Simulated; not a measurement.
Theory: DFT PBE, scalar-relativistic, plane waves, PAW. Several structures of Ir2Se2S were relaxed, and the powder pattern of one of them was computed from 10° to 70° in 2θ (λ = 1.5406 Å; lines under 1 % are left out).

Cu Kα1 powder pattern (kinematic, no thermal factors).
2θ (°) (relative intensity): 10.44 (100), 29.22 (45), 31.67 (7), 34.60 (57), 42.23 (24), 42.67 (2), 48.09 (29), 49.36 (15), 51.35 (18), 54.10 (2), 57.27 (7), 58.73 (7), 60.59 (12), 61.60 (7), 65.90 (7), 66.15 (1), 66.22 (3)

Task: Which structure gives it?
A. Space group R-3m (No. 166), trigonal, a = 4.132 Å, c = 22.277 Å. Ir has 1 Se at 2.31 Å, 3 S at 2.46 Å and 3 Ir at 2.69 Å; Se is surrounded by 1 Ir at 2.31 Å and 3 Se at 2.85 Å; around S lie 6 Ir at 2.46 Å.
B. Space group P-6m2 (No. 187), hexagonal, a = 3.741 Å, c = 8.637 Å. Ir on its first site is surrounded by 6 Se at 2.57 Å; around Se lie 3 Ir at 2.57 Å and 1 Se at 2.80 Å; S has 3 Ir at 2.16 Å; 1 more site not described.
C. Space group P-3m1 (No. 164), trigonal, a = 3.781 Å, c = 8.469 Å. Ir has 3 Se at 2.39 Å and 3 Ir at 2.82 Å; Se has 1 S at 2.37 Å and 3 Ir at 2.39 Å; S is surrounded by 2 Se at 2.37 Å.

Result: C. Its strongest line, at 2θ = 10.44°, has d = λ/(2 sin θ) = 8.469 Å and is the (0 0 1) reflection of the conventional P-3m1 cell with a = 3.781 Å, c = 8.469 Å. The others have their strongest lines at 26.1° (A); 29.4° (B).

The cells needn't be stable.
